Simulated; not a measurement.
CSnHH (chair-type functionalised monolayer) was relaxed with 5 functionals, cell and atoms free, the symmetry of the start kept (meshes: PBE 12×12×1, r2SCAN 12×12×1, PBEsol 12×12×1, LDA 12×12×1, HSE06 6×6×1). No spin polarisation. The prototype was imposed, so other structures may be more stable.

The PBEsol result:
```
CELL_PARAMETERS angstrom
3.56432 0.00000 0.00000
-1.78216 3.08679 0.00000
0.00000 0.00000 30.63173
ATOMIC_POSITIONS crystal
C 0.33333 0.66667 0.33721
Sn 0.66667 0.33333 0.31543
H 0.33333 0.66667 0.37326
H 0.66667 0.33333 0.25905
```
The sheet repeats along a and b alone.

In-plane lattice: a = 3.564 Å, b = 3.564 Å, γ = 120.0°; thickness between the outer nuclei 3.50 Å. C has 1 H at 1.10 Å and 3 Sn at 2.16 Å; Sn has 1 H at 1.73 Å and 3 C at 2.16 Å; H has 1 C at 1.10 Å; H has 1 Sn at 1.73 Å.

Question: How does the cell change with r2SCAN?

Answer: a = 3.576 Å; the area differs by +0.6 % from PBEsol's. C is surrounded by 1 H at 1.10 Å and 3 Sn at 2.17 Å; Sn is surrounded by 1 H at 1.72 Å and 3 C at 2.17 Å; H is surrounded by 1 C at 1.10 Å (further sites aren't listed).

Question: What lattice does PBE give?

Answer: a = 3.605 Å; the area differs by +2.3 % from PBEsol's. Around C lie 1 H at 1.10 Å and 3 Sn at 2.19 Å; around Sn lie 1 H at 1.73 Å and 3 C at 2.19 Å; around H lie 1 C at 1.10 Å (further sites aren't listed).

Question: Held at the r2SCAN cell, what mean stress do LDA and PBE find, and does its sign point to their own minimum?

Answer: Yes. LDA -1.46 N/m, and its relaxed area is -2.4 % from r2SCAN's; PBE +0.97 N/m, and its relaxed area is +1.6 % from r2SCAN's. Compression counts positive, so a positive stress asks for a larger cell.

Wall times with 4 atoms in the input: LDA single point, 3.7 s; PBE band structure, 6.2 s; LDA relaxation, 11 s; PBEsol relaxation, 13 s; PBE relaxation, 15 s; r2SCAN relaxation, 25 s; HSE06 relaxation, 3.5 min. They ran on 4 threads of Arm Neoverse V2. Launch command: `dft run input.yaml --threads 4 --pin off --max-ram 5529MiB --backend cpu --events-out ev --progress --plain --runs-dir out`. Each time covers all that its run computed. The hosts were shared, so the times are rough. The program was a development build.
